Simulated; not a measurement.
System: AuIO (dumbbells prototype, strained and with displaced atoms), 3 atoms in the cell.

Method: PBE, plane waves, PAW datasets (generated soft set 1).

Cutoff 420 eV; k-mesh 2×2×2 shifted by (0.5, 0.5, 0.5) steps; Fermi–Dirac smearing of 0.15 eV; no spin polarisation; no spin–orbit coupling.

```
I Au O
1.0
    -3.40909    0.01750    3.58017
    -0.14621    3.32093    3.45146
    -3.47538    3.51593   -0.04880
I Au O
1 1 1
Direct
  0.69447 0.50293 0.65354
  0.14861 0.93445 0.04779
  0.29018 0.06316 0.25604
```

Problem. Would the cell expand or shrink if it were free to relax?

Solution. The pressure is -2.13 GPa, so at these settings the cell is stretched and would shrink.

Problem. Which atom feels the largest force? Give all forces.

Solution. O3, 1.033 eV/Å.

```
atom  Fx (eV/Å)  Fy (eV/Å)  Fz (eV/Å)
  I1      0.270     -0.142     -0.193
 Au2      0.547     -0.485      0.107
  O3     -0.817      0.627      0.086
```

The stress includes the program's correction for the finite plane-wave basis.

The k-mesh is coarse, so these values belong to this mesh and can lie far from the converged ones. The elements were drawn onto a prototype; most such cells aren't known phases. Spin polarisation is left out, and a magnetic state may lie lower.
